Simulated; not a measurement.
Input

```yaml
crystal:
  lattice:
    - [3.6912098521, 0.0, 0.0]
    - [-1.845604926, 3.1966815026, 0.0]
    - [0.0, 0.0, 5.9172623127]
  atoms:
    - { symbol: Tb, position: [0.3333333333, 0.6666666667, 0.25], spin: 5.954 }
    - { symbol: Tb, position: [0.6666666667, 0.3333333333, 0.75], spin: 5.954 }
hamiltonian:
  xc: rpbe
  pseudopotentials:
    kind: paw
    paw:
      Tb: "pseudopotentials/Tb.paw"
basis:
  ecutwfc: 420
  fft_grid_basis: typed
kpoints:
  mp_grid: { grid: [13, 13, 7], shift: [0, 0, 0] }
magnetization:
  spin_polarized: true
scf:
  occupations: { method: fermi_dirac, width: 0.05 }
```

Terminal output

```
Warning: where this run starts from atoms, the 4f shell of Tb (site 0, from 0) starts with a moment of 5.55 μB, by Hund's first rule and in the place of the 5.95 μB that the deck gives it, the electrons of either spin spread evenly over its orbitals. The first iterations hold it so, then one of them chooses the order of the orbitals in the run's own bands; that SCF has its whole band count from the start. From atoms the spins of two such shells start parallel, and a state with them opposed can lie lower; the other sense is tried behind the close alone, where the run goes by scf.lower_state_search: standard or full and nothing bars that. To start from spheres of the given moment, with no order chosen, type scf.initial_density.shell_occupations: []
Warning: where this run starts from atoms, the 4f shell of Tb (site 1, from 0) starts with a moment of 5.55 μB, by Hund's first rule and in the place of the 5.95 μB that the deck gives it, the electrons of either spin spread evenly over its orbitals. The first iterations hold it so, then one of them chooses the order of the orbitals in the run's own bands; that SCF has its whole band count from the start. From atoms the spins of two such shells start parallel, and a state with them opposed can lie lower; the other sense is tried behind the close alone, where the run goes by scf.lower_state_search: standard or full and nothing bars that. To start from spheres of the given moment, with no order chosen, type scf.initial_density.shell_occupations: []
Engine: dft, x86_64-unknown-linux-gnu
Pseudopotentials: kind: paw
Pseudopotential: Tb, paw, valence charge 19, recommended cutoff 420 eV (normal) 
Functional definition: RPBE
  parameter kappa = 0.804
  parameter beta = 0.06672455060314922
  exchange = rpbe_x(kappa = kappa, mu = beta*pi^2/3)
  correlation = pbe_c(beta = beta)
Crystal: 2 atoms, lattice volume = 69.821 Å³
Basis set: ecut = 420 eV, 1387 PW (Γ)
Bands: 30, of which v1, the nominal top of the filled ones, is band 19 counted from 1 (18 counted from 0)
Symmetry: 24 space group operations
Space group: P63/mmc (ITA 194), of the structure as read, at distance tolerance 4.1e-5 Å
Magnetic group: BNS 194.263 (UNI 1493), of the structure as read, at distance tolerance 4.1e-5 Å
k-points: 84 of 1183
Non-local potential: Tb, projectors of the file, l = 0: 3, l = 1: 2, l = 2: 2, l = 3: 3
PAW form: soft (Blöchl's): semilocal exchange-correlation on the pseudo side does not see the compensation charge
PAW frozen core: Tb, regenerated for the run's functional, and the local potential with it (the file was generated under x = pbe(κ = 0.804, μ = 0.2195149727645171), c = pbe(β = 0.06672455060314922))
PAW one-centre angular grid: Tb, 590 points (default); XC on 64 Gauss nodes
Initial density: superposition of atomic densities (chi_scale 0.1, normalization cell)
Initial wavefunctions: pseudopotential atomic-orbital guess
Functional: x = rpbe, c = pbe(β = 0.06672455060314922)
SCF iter   1: F=—  HF=-19911.452076 eV  |F-HF|=—  |Δ(HF+E_count)|=         —  Δρ=2.91e-2 (↑6.72e-3 ↓2.91e-2)  dr2=4.39e-1  dr2_m=1.76e-1  M=11.489 μB ∫|m|=11.492 μB  β_m=0.30  ethr=3.10e-3  ⟨swp⟩=5.2  Hψ=18926  notcnv=0  defer=31
spin=Collinear: Kerker preconditioning applied to the charge; magnetization (m = ρ↑ − ρ↓) channel mixes plain (no charge-response kernel on spin).
SCF iter   2: F=—  HF=-19910.832776 eV  |F-HF|=—  |Δ(HF+E_count)|=   6.19e-1  Δρ=2.28e-2 (↑6.83e-3 ↓2.28e-2)  dr2=2.54e-1  dr2_m=1.25e-1  M=11.549 μB ∫|m|=11.552 μB  β_m=0.52  ethr=1.15e-3  ⟨swp⟩=3.1  Hψ=9433  notcnv=0  defer=4
SCF iter   3: F=—  HF=-19910.557200 eV  |F-HF|=—  |Δ(HF+E_count)|=   2.76e-1  Δρ=1.33e-2 (↑3.61e-3 ↓1.33e-2)  dr2=1.87e-1  dr2_m=1.80e-2  M=11.816 μB ∫|m|=11.819 μB  β_m=0.50  ethr=6.68e-4  ⟨swp⟩=3.4  Hψ=10444  notcnv=0  defer=4
SCF iter   4: F=—  HF=-19909.532867 eV  |F-HF|=—  |Δ(HF+E_count)|=    1.02e0  Δρ=3.13e-3 (↑2.17e-3 ↓3.13e-3)  dr2=1.57e-2  dr2_m=2.35e-3  M=11.967 μB ∫|m|=11.968 μB  β_m=0.75  ethr=4.92e-4  ⟨swp⟩=3.0  Hψ=11271  notcnv=0  defer=4
...
SCF iter  19: F=—  HF=-19909.673177 eV  |F-HF|=—  |Δ(HF+E_count)|=   1.96e-5  Δρ=7.71e-5 (↑5.32e-5 ↓7.71e-5)  dr2=1.07e-6  dr2_m=2.24e-6  M=12.409 μB ∫|m|=12.409 μB  β_m=0.92  ethr=2.46e-9  ⟨swp⟩=2.9  Hψ=15964  notcnv=0  defer=33
SCF iter  20: F=—  HF=-19909.673190 eV  |F-HF|=—  |Δ(HF+E_count)|=   1.36e-5  Δρ=7.35e-5 (↑4.40e-5 ↓7.35e-5)  dr2=1.55e-6  dr2_m=1.75e-6  M=12.413 μB ∫|m|=12.413 μB  β_m=0.44  ethr=2.46e-9  ⟨swp⟩=2.4  Hψ=12803  notcnv=0  defer=33
SCF iter  21: F=—  HF=-19909.673201 eV  |F-HF|=—  |Δ(HF+E_count)|=   1.11e-5  Δρ=5.40e-5 (↑3.71e-5 ↓5.40e-5)  dr2=3.99e-7  dr2_m=1.14e-6  M=12.416 μB ∫|m|=12.416 μB  β_m=0.32  ethr=2.46e-9  ⟨swp⟩=2.3  Hψ=13222  notcnv=0  defer=33
SCF iter  22: F=—  HF=-19909.673213 eV  |F-HF|=—  |Δ(HF+E_count)|=   1.15e-5  Δρ=3.53e-5 (↑2.62e-5 ↓3.53e-5)  dr2=1.76e-7  dr2_m=4.76e-7  M=12.421 μB ∫|m|=12.421 μB  β_m=0.76  ethr=1.05e-9  ⟨swp⟩=3.0  Hψ=14230  notcnv=0  defer=34
SCF iter  23: F=—  HF=-19909.673223 eV  |F-HF|=—  |Δ(HF+E_count)|=   1.08e-5  Δρ=9.62e-6 (↑3.41e-6 ↓9.62e-6)  dr2=5.55e-8  dr2_m=1.33e-8  M=12.433 μB ∫|m|=12.433 μB  β_m=0.94  ethr=4.64e-10  ⟨swp⟩=3.9  Hψ=18752  notcnv=0  defer=34
SCF iter  24: F=—  HF=-19909.673223 eV  |F-HF|=—  |Δ(HF+E_count)|=   2.72e-8  Δρ=3.41e-6 (↑2.70e-6 ↓3.41e-6)  dr2=2.13e-9  dr2_m=5.16e-9  M=12.433 μB ∫|m|=12.433 μB  β_m=0.97  ethr=1.46e-10  ⟨swp⟩=2.0  Hψ=12371  notcnv=0  defer=34
SCF iter  25: F=-19909.673223 eV  HF=-19909.673224 eV  |F-HF|=8.97e-8  |Δ(HF+E_count)|=   8.07e-8  Δρ=1.30e-5 (↑2.01e-6 ↓1.30e-5)  dr2=9.38e-8  dr2_m=2.78e-8  M=12.432 μB ∫|m|=12.432 μB  ethr=5.60e-12  ⟨swp⟩=2.3  Hψ=28420  notcnv=0
SCF 2 converged in 25 iterations: F = -19909.673223 eV  dr2 = 9.38e-8
SCF converged after 25 iterations
Magnetization: 12.4324 μB (25.2162 up, 12.7838 down)
Absolute magnetization: 12.4325 μB (∫|ρ↑−ρ↓|, with the PAW one-centre terms)
Spin contamination: 0.0621 ħ² per cell (⟨S²⟩ above its minimum at these occupations)
Per-site moments (μB) at R_I (Å): [(6.03645429087862, 1.504080160255771), (6.036454290878618, 1.504080160255771)]
Free energy (F): -19909.673223 eV
Harris-Foulkes:  -19909.673224 eV  (|F-HF|=8.97e-8)
Internal energy: -19909.593961 eV  (E = F + TS)
E sigma→0 (E₀):  -19909.633592 eV
Entropy (-TS):   -0.079262 eV (-39.631 meV/atom)
Fermi energy:    11.281148 eV
--- Per-component energies (eV) ---
  E_band       = -77.414002
  E_kinetic    = 700.195440
  E_local      = -5897.478883  (includes V_loc(G=0)·N_el)
  E_nonlocal   = 1334.590305
  E_hartree    = 2380.583599
  E_xc         = -376.587976
  E_vxc        = -406.262019  (∫ρ·V_xc dr)
  E_paw        = -13457.182647  (= ΣΔE_a)
  E_vpaw       = -569.596438  (= ΣTr[D̂ρ^β])
  E_aug_tail   = -0.000010  (compensation charges beyond the density's cutoff)
  E_ewald      = -4593.436533
  E_core_change = -0.277256  (= ΣΔE_core)
  E_smearing   = -0.079262  (= −TS)
  E_closure    = -0.000000  (closes the sum)
  Σ components = -19909.673223   (vs F -19909.673223, Δ=0.00e0)
--- Band table (eV; the first three rows and the last of 252) ---
  k-point 0 ↑: bands = ["-34.9648", "-34.9198", "-11.8855", "-11.4188", "-11.4188", "-11.3386", "-11.3386", "-11.3252", "6.3630", "7.0130", "7.0130", "7.0273", "7.0273", "7.0901", "7.0901", "7.1364", "7.1364", "7.1579", "7.1621", "7.1852", "7.2126", "7.9314", "7.9866", "9.1619", "12.0752", "12.9808", "12.9808", "13.1433", "13.5610", "13.5610"]
  k-point 1 ↑: bands = ["-34.9626", "-34.9220", "-11.8593", "-11.4148", "-11.4148", "-11.3547", "-11.3426", "-11.3426", "6.4953", "7.0083", "7.0083", "7.0285", "7.0285", "7.0931", "7.0931", "7.1380", "7.1380", "7.1581", "7.1619", "7.1808", "7.2171", "7.9285", "7.9873", "9.0613", "11.9585", "12.9099", "12.9099", "13.0133", "13.4587", "13.4587"]
  k-point 2 ↑: bands = ["-34.9563", "-34.9283", "-11.7851", "-11.4361", "-11.4038", "-11.4038", "-11.3538", "-11.3538", "6.8740", "7.0014", "7.0014", "7.0271", "7.0271", "7.1017", "7.1017", "7.1404", "7.1404", "7.1587", "7.1613", "7.1750", "7.2245", "7.9224", "7.9885", "8.7120", "11.8270", "12.6775", "12.8252", "12.8252", "13.2259", "13.2259"]
  k-point 125 ↓: bands = ["-32.2479", "-32.2467", "-9.8722", "-9.8683", "-9.7390", "-9.6962", "-9.4681", "-9.4573", "10.9589", "10.9859", "11.0971", "11.1192", "11.2456", "11.3006", "11.4318", "11.4550", "11.6782", "11.7438", "11.8186", "11.9341", "11.9705", "11.9868", "11.9938", "12.0569", "12.1177", "12.2119", "12.5900", "12.7030", "14.5936", "15.1149"]
```

Open f shells have many self-consistent states, so the state found may not be the lowest.

Time and hardware: the run behind this (2 atoms in its input) took 66 s (wall time) on 4 threads (processor not recorded). The program was a development build.
